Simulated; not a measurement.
All numbers below come from an electronic-structure code, DFT PBE, scalar-relativistic, plane waves, PAW, and for the lanthanide a 4f-in-core norm-conserving potential. Settings: cutoff 660 eV, Γ-centred meshes spaced at most about 0.3 Å⁻¹, and about 0.25 Å⁻¹ or finer for metals (2π included), Gaussian smearing. No spin polarisation.

All energies are static (0 K, no zero-point motion).

Two relaxed structures of PrYSe₃:

A.

```yaml
crystal:
  lattice:
    - [4.17167, 0.00000, 0.00000]
    - [0.37474, 5.89347, 0.00000]
    - [0.39248, 1.67322, 6.09242]
  atoms:
    - { symbol: Pr, position: [0.50000, 0.50000, 0.50000] }
    - { symbol: Y, position: [0.50000, 0.00000, 0.00000] }
    - { symbol: Se, position: [0.02367, 0.14809, 0.68458] }
    - { symbol: Se, position: [0.97633, 0.85191, 0.31542] }
    - { symbol: Se, position: [0.50000, 0.50000, 0.00000] }
```

B.

```yaml
crystal:
  lattice:
    - [4.65104, 0.00000, 0.00000]
    - [-2.32552, 4.02792, 0.00000]
    - [0.00000, 0.00000, 7.58564]
  atoms:
    - { symbol: Pr, position: [0.00000, 0.00000, 0.34431] }
    - { symbol: Y, position: [0.66667, 0.33333, 0.86979] }
    - { symbol: Se, position: [0.33333, 0.66667, 0.10608] }
    - { symbol: Se, position: [0.00000, 0.00000, 0.76333] }
    - { symbol: Se, position: [0.66667, 0.33333, 0.48249] }
```

**Question.** Which would you expect to be lower, and how large is the difference?

**Answer.** B is lower, by 149 meV/atom. A has space group P-1 (No. 2), 30.0 Å³/atom and no gap on its mesh; B has space group P3m1 (No. 156), 28.4 Å³/atom and a gap of 1.35 eV. Counting Se atoms around Pr and Y (those within 1.25 times the shortest such distance or 1.15 times the sum of covalent radii, 1.27 where that leaves under three; a plus sign parts nearer from farther groups), A has Pr 6, Y 6 and B has Pr 3+4, Y 4+3. The denser one is the lower, and pressure would at first widen the difference. In A, Pr is surrounded by 4 Se at 2.93–2.98 Å, 2 Se at 3.17 Å and 2 Y at 3.71 Å; Y has 6 Se at 2.83–2.95 Å and 2 Pr at 3.71 Å; around Se on a site of symmetry 1 lie 2 Y at 2.83–2.88 Å, 2 Pr at 2.93–2.98 Å and 1 Se at 3.29 Å; 1 more site not described. In B, around Pr lie 3 Se at 2.88 Å and 4 Se at 3.18–3.24 Å; around Y lie 4 Se at 2.80–2.94 Å and 3 Se at 3.23 Å; Se on its first site has 3 Y at 3.23 Å, 3 Pr at 3.24 Å and 6 Se at 3.74–3.92 Å; 2 more sites not described. Both come from invented guesses. The lowest form computed isn't among them: it has space group Pm (No. 6), 36.2 Å³/atom and lies 10 meV/atom below the best shown.

Kohn–Sham gaps at this level usually fall short of measured ones. Cells relaxed within their symmetry can be saddle points. Some structure types and database cells were kept out of the candidates from the start, so a known form may be missing.

The lanthanide is trivalent by construction, without f bands, f moments or other valences.
